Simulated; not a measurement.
TaGe₃Pd₂: competing structures

Method: DFT PBE, scalar-relativistic, plane waves, PAW. Settings: cutoff 420 eV, Γ-centred meshes spaced at most about 0.3 Å⁻¹, and about 0.25 Å⁻¹ or finer for metals (2π included), Gaussian smearing. No spin polarisation.

Formation energies are uncorrected and refer to the elements' standard structures at the same level.

All energies are static (0 K, no zero-point motion). Larger cells and other orderings weren't all tried, so the list isn't exhaustive. Spin–orbit coupling, which can matter for Ta, is left out.

Invented guesses were relaxed alike, and ends that match in structure were merged. ΔE counts from the first row. Coordination counts Ge atoms around Pd and Ta (those within 1.25 times the shortest such distance or 1.15 times the sum of covalent radii, 1.27 where that leaves under three). The ends were matched against large subsets of the Crystallography Open Database and the Materials Project, so a missing match doesn't prove that a structure is unreported.

| # | reached from | type and space group | atoms | Å³/atom | coordination | ΔE (meV/atom) | gap on mesh (eV) | in databases |
| --- | --- | --- | --- | --- | --- | --- | --- | --- |
| 1 | Mg3HgAu2 type (P4/mmm) | P4/mmm (No. 123) | 6 | 16.2 | Ta 8, Pd 8 | 0 | 0.00 | no match |
| 2 | DyB2Ru3 type (P6/mmm) | P6/mmm (No. 191) | 6 | 17.5 | Ta 12, Pd 6 | 451 | 0.00 | no match |
| 3 | random cell | P6/mmm (No. 191) | 6 | 27.5 | Ta 2, Pd 3 | 1276 | 0.00 | no match |

The lowest: Space group P4/mmm (No. 123), tetragonal, a = 3.263 Å, c = 9.126 Å. Ta is surrounded by 8 Ge at 2.75 Å, 2 Pd at 3.08 Å and 4 Ta at 3.26 Å; Ge on a site of symmetry 4mm is surrounded by 4 Ta at 2.75 Å, 4 Pd at 2.80 Å, 2 Ge at 2.98–3.07 Å and 4 Ge at 3.26 Å; Ge on a site of symmetry 4/mmm has 8 Pd at 2.74 Å, 2 Ge at 3.07 Å and 4 Ge at 3.26 Å; around Pd lie 8 Ge at 2.74–2.80 Å, 1 Pd at 2.97 Å, 1 Ta at 3.08 Å and 4 Pd at 3.26 Å. Its energy over the elements is −0.13 eV/atom. A negative formation energy is needed for stability but isn't enough: competing phases decide. An observed structure of this formula, if there is one, may be missing.

```
CELL_PARAMETERS angstrom
3.26330 0.00000 0.00000
0.00000 3.26330 0.00000
0.00000 0.00000 9.12620
ATOMIC_POSITIONS crystal
Ta 0.00000 0.00000 0.00000
Ge 0.50000 0.50000 0.16353
Ge 0.50000 0.50000 0.50000
Ge 0.50000 0.50000 0.83647
Pd 0.00000 0.00000 0.33747
Pd 0.00000 0.00000 0.66253
```

The second: Space group P6/mmm (No. 191), hexagonal, a = 5.362 Å, c = 4.228 Å. Around Ta lie 6 Pd at 3.10 Å and 12 Ge at 3.41 Å; Ge has 4 Pd at 2.62 Å, 4 Ge at 2.68 Å and 4 Ta at 3.41 Å; around Pd lie 6 Ge at 2.62 Å, 3 Pd at 3.10 Å and 3 Ta at 3.10 Å. Counting Ge atoms around Pd and Ta, the first has Ta 8, Pd 8 and the second has Ta 12, Pd 6. Cells relaxed within their symmetry can be saddle points.

```yaml
crystal:
  lattice:
    - [5.36178, 0.00000, 0.00000]
    - [-2.68089, 4.64344, 0.00000]
    - [0.00000, 0.00000, 4.22790]
  atoms:
    - { symbol: Ta, position: [0.00000, 0.00000, 0.00000] }
    - { symbol: Ge, position: [0.50000, 0.00000, 0.50000] }
    - { symbol: Ge, position: [0.50000, 0.50000, 0.50000] }
    - { symbol: Ge, position: [0.00000, 0.50000, 0.50000] }
    - { symbol: Pd, position: [0.33333, 0.66667, 0.00000] }
    - { symbol: Pd, position: [0.66667, 0.33333, 0.00000] }
```

Some types were kept out of the candidates beforehand, so the set may lack a known form.
